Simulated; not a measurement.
Level of theory: DFT PBE, scalar-relativistic, plane waves, PAW. Settings: cutoff 420 eV, Γ-centred meshes spaced at most about 0.3 Å⁻¹, and about 0.25 Å⁻¹ or finer for metals (2π included), Gaussian smearing. No spin polarisation in the final relaxations.

All energies are static (0 K, no zero-point motion). All come from trial cells, and lower structures may exist.

Problem. Order these relaxed structures of W3C by energy, lowest first, with the energy over the lowest of them.
1.

Space group Fm-3m (No. 225). a = 6.107 Å, b = 6.107 Å, c = 6.107 Å, α = 90.00°, β = 90.00°, γ = 90.00°
| atom | site | symmetry | x | y | z |
| --- | --- | --- | --- | --- | --- |
| W | 8c | -43m | 0.2500 | 0.2500 | 0.7500 |
| W | 4a | m-3m | 0.0000 | 0.0000 | 0.0000 |
| C | 4b | m-3m | 0.5000 | 0.0000 | 0.0000 |

2.

Space group Pm-3m (No. 221). a = 4.102 Å, b = 4.102 Å, c = 4.102 Å, α = 90.00°, β = 90.00°, γ = 90.00°
| atom | site | symmetry | x | y | z |
| --- | --- | --- | --- | --- | --- |
| W | 3d | 4/mm.m | 0.5000 | 0.0000 | 0.0000 |
| C | 1a | m-3m | 0.0000 | 0.0000 | 0.0000 |

3.

Space group Pm-3m (No. 221). a = 3.826 Å, b = 3.826 Å, c = 3.826 Å, α = 90.00°, β = 90.00°, γ = 90.00°
```csv
atom,site,symmetry,x,y,z
W,3c,4/mm.m,0.0000,0.5000,0.5000
C,1a,m-3m,0.0000,0.0000,0.0000
```

4.

Space group P6/mmm (No. 191). a = 4.277 Å, b = 4.277 Å, c = 3.990 Å, α = 90.00°, β = 90.00°, γ = 120.00°
```tsv
atom	site	symmetry	x	y	z
W	1b	6/mmm	0.0000	0.0000	0.5000
W	2c	-6m2	0.3333	0.6667	0.0000
C	1a	6/mmm	0.0000	0.0000	0.0000
```

Solution. 2 (0 meV/atom), 4 (269 meV/atom), 3 (318 meV/atom), 1 (332 meV/atom). Forms: 2 anti-ReO3 type, Pm-3m; 4 P6/mmm; 3 Cu3Au (L1_2) type, Pm-3m; 1 BiF3 (D0_3) type, Fm-3m. Counting W atoms around C (those within 1.25 times the shortest such distance or 1.15 times the sum of covalent radii, 1.27 where that leaves under three; a plus sign parts nearer from farther groups): cell 2 has C 6; cell 4 has C 2+6; cell 3 has C 12; cell 1 has C 8+6. Even the lowest lies +1.14 eV/atom against the elements.

For metals, differences of a few meV/atom aren't resolved. Spin–orbit coupling, which can matter for W, is left out. A magnetic state wasn't ruled out in cells without spin, among them P6/mmm. Cells relaxed within their symmetry can be saddle points. Some structure types and database cells were kept out of the candidates from the start, so a known form may be missing.

Cost: 4 of the runs behind this (PBE cell relaxation; inputs of 4 atoms) needed 52 s to 2.8 min of wall time each, on one thread of Intel Xeon at 2.5 GHz (Skylake/Cascade Lake). Launch command: `dft run input.yaml --threads 1 --pin off --max-ram 2560MiB --backend cpu --events-out ev --progress --plain --runs-dir out`. The hosts were shared, so the times are rough. The program was a development build.
